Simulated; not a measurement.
Lu₂SiO₅: O-17 NMR of the central transition

Cell: a COD entry, its atoms then relaxed with PBE in this cell.

Space group P2_1/c (No. 14); a = 8.9870, b = 6.7060, c = 6.5951 Å, β = 104.18°.

```
site  Wyckoff  site symmetry       x       y       z
 Lu1       4e              1  0.5299  0.6226  0.2306
 Lu5       4e              1  0.1355  0.1398  0.4655
  Si       4e              1  0.2010  0.5939  0.4843
 O13       4e              1  0.1035  0.7935  0.4903
 O17       4e              1  0.2115  0.4345  0.6810
 O21       4e              1  0.3866  0.6410  0.5117
 O25       4e              1  0.1304  0.4407  0.2929
 O29       4e              1  0.3887  0.3806  0.0692
```

One atom of each set is listed.

Level of theory: DFT, r2SCAN, plane waves and PAW, scalar-relativistic, 500 eV cutoff, Γ-centred 3×4×4 k-points, Fermi–Dirac smearing 0.02 eV.

O-17 has I = 5/2 and Q = -25.58 mb (Pyykkö 2018); at 28.2 T its Larmor frequency is ν₀ = 162.8 MHz. Only the quadrupole interaction is simulated: positions count from each site's isotropic chemical shift, and J coupling is left out, as are shift anisotropy and dipolar coupling, which fast spinning averages.

**Question.** What does the O-17 spectrum (fast magic-angle spinning) show for each site?

**Answer.** 

| site | first shell | C_Q (MHz) | η | P_Q (MHz) | δ_QIS (ppm) | breadth (kHz) |
| --- | --- | --- | --- | --- | --- | --- |
| O13 | 1 Si at 1.61 Å, 2 Lu at 2.28–2.35 Å | -3.60 | 0.59 | 3.80 | -3.27 | 1.23 |
| O17 | 1 Si at 1.67 Å, 3 Lu at 2.21–2.43 Å | -2.35 | 0.26 | 2.38 | -1.28 | 0.475 |
| O21 | 1 Si at 1.66 Å; also 3 Lu at 2.31–2.51 Å | -2.32 | 0.68 | 2.49 | -1.40 | 0.525 |
| O25 | 1 Si at 1.63 Å, 2 Lu at 2.24–2.31 Å; also 1 Lu at 2.90 Å | -2.74 | 0.25 | 2.77 | -1.74 | 0.645 |
| O29 | 4 Lu at 2.17–2.27 Å | -0.695 | 0.70 | 0.750 | -0.127 | 0.0476 |

δ_QIS = −(ν_Q²/30ν₀²)[I(I+1) − 3/4](1 + η²/3) × 10⁶ ppm with ν_Q = 3|C_Q|/[2I(2I−1)]; it falls as 1/B₀² in ppm, and the breadth as 1/B₀ in kHz.

At O13, O17 and O25 V_zz points along its shortest bond, to Si (within 12°) in each case.

The largest force is 0.3 eV/Å, so the atoms aren't at the calculated equilibrium and relaxing them would move these values. Without spin–orbit coupling the gradients at and beside Lu can be off by some per cent, at some sites by more.

Run time: the run behind this (32 atoms in its input) needed 69 s (wall time) on 4 threads of Intel Xeon 6975P-C (Granite Rapids). Launch command: `dft run input.yaml --threads 4 --pin off --max-ram 8192MiB --backend cpu --events-out ev --progress --plain --runs-dir out`. The host was shared, so the time is rough. The program was a development build.
